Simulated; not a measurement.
Relaxed sheet of TePtS (a trial structure of the 1T type):

```
CELL_PARAMETERS angstrom
3.76418 0.00000 0.00000
-1.88209 3.25988 0.00000
0.00000 0.00000 32.00000
ATOMIC_POSITIONS crystal
Pt 0.00000 0.00000 0.50271
S 0.33333 0.66667 0.54024
Te 0.66667 0.33333 0.45705
```

Method: DFT PBE+D3(BJ), scalar-relativistic, plane waves, PAW. Cutoff 420 eV; k points 9×9×1 on the computed 3-atom cell (Γ-centred); Gaussian smearing, width 0.02 eV; no spin polarisation. The sheet is isolated along c (Coulomb cut-off).

Atoms relax at each strain; stress is positive in compression. Unstrained: gap 0.87 eV, thickness 2.662 Å.

Question: How does it respond to strain along x (y held) of -2, +2, +5 %?

Answer:
| strain (%) | ΔE (meV/cell) | σxx (N/m) | σyy (N/m) | gap | thickness (Å) |
| --- | --- | --- | --- | --- | --- |
| -2 | 10.1 | 1.32 | 0.35 | 0.71 eV | 2.707 |
| +2 | 9.9 | -1.27 | -0.33 | 0.87 eV | 2.619 |
| +5 | 60.5 | -3.09 | -0.78 | 0.85 eV | 2.557 |

Spin-orbit coupling is left out, which matters for the bands of heavy elements. An odd mesh misses points on the zone edge, so a gap read on it can be too wide.

Wall times with 3 atoms in the input, where recorded: PBE+D3(BJ) cell relaxation, 40 s; PBE+D3(BJ) relaxation (3 runs), 59 to 70 s each. They ran on one thread (processor not recorded). Each time covers all that its run computed. The program was a development build.
